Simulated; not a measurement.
An input:

```yaml
crystal:
  lattice:
    - [4.7247673875, 0.0, 0.0]
    - [-2.3623836938, 4.0917685846, 0.0]
    - [0.0, 0.0, 2.8739846809]
  atoms:
    - { symbol: Ti, position: [1.0, 1.0, 0.0], spin: -0.461 }
    - { symbol: Ti, position: [0.3333333333, 0.6666666667, 0.5], spin: 0.334 }
    - { symbol: Ti, position: [0.6666666667, 0.3333333333, 0.5], spin: 0.334 }
hamiltonian:
  xc: r2scan
  pseudopotentials:
    kind: paw
    paw:
      Ti: "pseudopotentials/Ti.paw"
basis:
  ecutwfc: 500
  fft_grid_basis: typed
kpoints:
  mp_grid: { grid: [11, 11, 15], shift: [0, 0, 0] }
magnetization:
  spin_polarized: true
scf:
  occupations: { method: fermi_dirac, width: 0.05 }
output:
  stress: true
```

Terminal output

```
Engine: dft, x86_64-unknown-linux-gnu
Pseudopotentials: kind: paw
Pseudopotential: Ti, paw, valence charge 12, recommended cutoff 500 eV (meta_gga) 
Functional definition: r2SCAN
  parameter k0 = 0.174
  parameter k1 = 0.065
  parameter a1 = 4.9479
  exchange = r2scan_x(k0 = k0, k1 = k1, a1 = a1)
  correlation = r2scan_c
Crystal: 3 atoms, lattice volume = 55.562 Å³
Basis set: ecut = 500 eV, 1409 PW (Γ), exchange–correlation on 144×144×96 points (64 copies of the dense FFT grid, shifted against one another)
Bands: 23, of which v1, the nominal top of the filled ones, is band 18 counted from 1 (17 counted from 0)
Symmetry: 24 space group operations
Space group: P6/mmm (ITA 191), of the structure as read, at distance tolerance 3.8e-5 Å
Magnetic group: BNS 191.233 (UNI 1463), of the structure as read, at distance tolerance 3.8e-5 Å
k-points: 128 of 1815
Non-local potential: Ti, projectors of the file, l = 0: 3, l = 1: 2, l = 2: 3, l = 3: 1
PAW form: soft (Blöchl's): semilocal exchange-correlation on the pseudo side does not see the compensation charge
PAW frozen core: Ti, regenerated for the run's functional (the file was generated under x = pbe(κ = 0.804, μ = 0.2195149727645171), c = pbe(β = 0.06672455060314922))
PAW one-centre angular grid: Ti, 590 points (default); XC on 160 Gauss nodes
Initial density: superposition of atomic densities (chi_scale 0.1, normalization cell)
Starting moments: Σ|m| = 1.129 μB on 3 of 3 sites
Initial wavefunctions: pseudopotential atomic-orbital guess
Functional: x = r2scan, c = r2scan; τ floored in thin density (d = 2e-4 eV/Å³)
SCF iter   1: F=—  HF=-7514.137434 eV  |F-HF|=—  |Δ(HF+E_count)|=         —  Δρ=3.53e-2 (↑3.53e-2 ↓3.40e-2)  dr2=2.82e0  dr2_τ=1.37e-2  dr2_m=3.24e-2  M=0.093 μB ∫|m|=0.803 μB  β_m=0.54  ethr=3.10e-3  ⟨swp⟩=4.1  Hψ=20309  notcnv=0
Mixer restart at iter 1: flushing history
SCF iter   2: F=—  HF=-7513.378162 eV  |F-HF|=—  |Δ(HF+E_count)|=   7.59e-1  Δρ=2.14e-2 (↑2.14e-2 ↓2.12e-2)  dr2=1.16e0  dr2_τ=3.28e-3  dr2_m=6.42e-3  M=0.092 μB ∫|m|=0.841 μB  β_m=0.41  ethr=3.10e-3  ⟨swp⟩=2.8  Hψ=12228  notcnv=0  defer=9  κ⁻¹=1.0e0(r=1)
SCF iter   3: F=—  HF=-7512.871645 eV  |F-HF|=—  |Δ(HF+E_count)|=   5.07e-1  Δρ=6.81e-3 (↑6.81e-3 ↓6.33e-3)  dr2=3.75e-2  dr2_τ=1.59e-3  dr2_m=4.47e-3  M=0.109 μB ∫|m|=0.921 μB  β_m=0.56  ethr=3.10e-3  ⟨swp⟩=3.4  Hψ=11570  notcnv=0  defer=9  κ⁻¹=2.0e-2(r=2)
SCF iter   4: F=—  HF=-7512.976239 eV  |F-HF|=—  |Δ(HF+E_count)|=         —  Δρ=4.33e-3 (↑4.33e-3 ↓3.40e-3)  dr2=1.29e-2  dr2_τ=3.60e-4  dr2_m=2.47e-3  M=0.143 μB ∫|m|=0.986 μB  β_m=0.62  ethr=1.04e-4  ⟨swp⟩=3.0  Hψ=12965  notcnv=0  defer=1
...
SCF iter  14: F=—  HF=-7513.074377 eV  |F-HF|=—  |Δ(HF+E_count)|=   1.66e-6  Δρ=4.45e-6 (↑4.33e-6 ↓4.45e-6)  dr2=1.18e-8  dr2_τ=5.55e-10  dr2_m=4.07e-9  M=0.356 μB ∫|m|=2.037 μB  β_m=1.00  ethr=2.63e-10  ⟨swp⟩=3.0  Hψ=12221  notcnv=0  defer=1  κ⁻¹=8.9e-6(r=8)
SCF iter  15: F=—  HF=-7513.074377 eV  |F-HF|=—  |Δ(HF+E_count)|=   3.68e-7  Δρ=6.04e-6 (↑6.04e-6 ↓4.96e-6)  dr2=3.02e-9  dr2_τ=8.31e-10  dr2_m=1.41e-8  M=0.356 μB ∫|m|=2.038 μB  β_m=1.00  ethr=3.28e-11  ⟨swp⟩=1.9  Hψ=18860  notcnv=0  κ⁻¹=1.5e-6(r=8)
SCF iter  16: F=—  HF=-7513.074377 eV  |F-HF|=—  |Δ(HF+E_count)|=   9.04e-8  Δρ=3.85e-6 (↑3.85e-6 ↓3.27e-6)  dr2=1.08e-9  dr2_τ=3.52e-10  dr2_m=6.09e-9  M=0.356 μB ∫|m|=2.038 μB  β_m=1.00  ethr=8.39e-12  ⟨swp⟩=3.0  Hψ=16031  notcnv=0  κ⁻¹=1.6e-7(r=8)
SCF iter  17: F=-7513.074377 eV  HF=-7513.074377 eV  |F-HF|=1.39e-9  |Δ(HF+E_count)|=   5.21e-8  Δρ=8.56e-7 (↑3.72e-7 ↓8.56e-7)  dr2=5.28e-10  dr2_τ=1.27e-11  dr2_m=1.43e-10  M=0.356 μB ∫|m|=2.038 μB  ethr=3.01e-12  ⟨swp⟩=3.0  Hψ=16103  notcnv=0
SCF 1 converged in 17 iterations: F = -7513.074377 eV  dr2 = 5.28e-10
Initial density: read from a saved state, or passed on in memory by an earlier SCF of this step, an earlier step, the calling program or the single point that the run made first
Starting moments: Σ|m| = 1.129 μB on 3 of 3 sites; this step starts from the density that it was given
Initial wavefunctions: those read from a saved state, or passed on in memory by an earlier step or the calling program
iter 1 solved again at ethr=1.47e-12 eV; its pass at ethr=2.78e-6 eV (dr2=5.28e-10 eV) is discarded
SCF iter   1: F=—  HF=-7513.074377 eV  |F-HF|=—  |Δ(HF+E_count)|=         —  Δρ=8.57e-7 (↑3.72e-7 ↓8.57e-7)  dr2=5.28e-10  dr2_τ=1.27e-11  dr2_m=1.43e-10  M=0.356 μB ∫|m|=2.038 μB  ethr=1.47e-12  ⟨swp⟩=1.0  Hψ=37466  notcnv=0
SCF iter   2: F=—  HF=-7513.099736 eV  |F-HF|=—  |Δ(HF+E_count)|=   2.54e-2  Δρ=1.79e-2 (↑1.21e-2 ↓1.79e-2)  dr2=1.07e0  dr2_τ=6.45e-3  dr2_m=5.66e-3  M=-0.035 μB ∫|m|=0.934 μB  ethr=2.78e-6  ⟨swp⟩=1.0  Hψ=40601  notcnv=0
SCF iter   3: F=—  HF=-7513.074338 eV  |F-HF|=—  |Δ(HF+E_count)|=   2.54e-2  Δρ=2.75e-4 (↑2.75e-4 ↓2.56e-4)  dr2=2.74e-4  dr2_τ=1.79e-6  dr2_m=5.58e-6  M=0.355 μB ∫|m|=2.068 μB  ethr=3.69e-6  ⟨swp⟩=1.0  Hψ=15999  notcnv=0
an SCF along what the orbitals of the run's state read of its open shells (or to have them read: on a GPU, or by another smearing), with the run's symmetry operations kept, reached no lower state that the run goes on to. This is no proof of a minimum
this state was not tested for a lower state beside it, because the mixer in use, unlike msr1, does not test its closes by its own steps (another_mixer; see scf.mixing.algorithm and scf.lower_state_search)
SCF converged after 17 iterations
Magnetization: 0.3561 μB (18.1780 up, 17.8220 down)
Absolute magnetization: 2.0379 μB (∫|ρ↑−ρ↓|, with the PAW one-centre terms)
Spin contamination: 0.4959 ħ² per cell (⟨S²⟩ above its minimum at these occupations)
Per-site moments (μB) at R_I (Å): [(-0.6450052896742106, 1.1855186808712501), (0.4872680575439267, 1.1252363607577447), (0.4872680575439269, 1.1252363607577447)]
Free energy (F): -7513.074377 eV
Harris-Foulkes:  -7513.074377 eV  (|F-HF|=1.39e-9)
Internal energy: -7513.052519 eV  (E = F + TS)
E sigma→0 (E₀):  -7513.063448 eV
Entropy (-TS):   -0.021858 eV (-7.286 meV/atom)
Fermi energy:    12.223005 eV
--- Per-component energies (eV) ---
  E_band       = -550.104731
  E_kinetic    = 812.716055
  E_local      = -2544.317102  (includes V_loc(G=0)·N_el)
  E_nonlocal   = 22.500678
  E_hartree    = 1033.791261
  E_xc         = -277.085045
  E_vxc        = -396.068559  (∫ρ·V_xc dr)
  E_paw        = -3169.991169  (= ΣΔE_a)
  E_vpaw       = -539.895361  (= ΣTr[D̂ρ^β])
  E_aug_tail   = 0.000282  (compensation charges beyond the density's cutoff)
  E_vtau       = 27.376479  (kinetic-family band-sum trace: ∫τ·v_τ [+ j·A + Jᵃ·Aᵃ] dr)
  E_ewald      = -3389.907107
  E_core_change = -0.760371  (= ΣΔE_core)
  E_smearing   = -0.021858  (= −TS)
  E_closure    = 0.000000  (closes the sum)
  Σ components = -7513.074377   (vs F -7513.074377, Δ=0.00e0)
--- Stress (GPa, compression-positive) ---
       -6.383005       0.000000       0.000000
        0.000000      -6.383005       0.000000
        0.000000       0.000000      -8.557139
  P = ⅓ Tr σ = -7.1077 GPa (-71.077 kbar)
```

Timing: a run of the r2SCAN equation of state behind this (3 atoms in its input) needed 37 s of wall time on 2 threads of Intel Xeon Platinum 8259CL (Skylake/Cascade Lake), with a peak memory of 0.67 GiB. Launch command: `dft run input.yaml --threads 2 --pin off --max-ram 6144MiB --backend cpu --events-out ev --progress --plain --runs-dir out`. The host was shared, and the program was a development build.
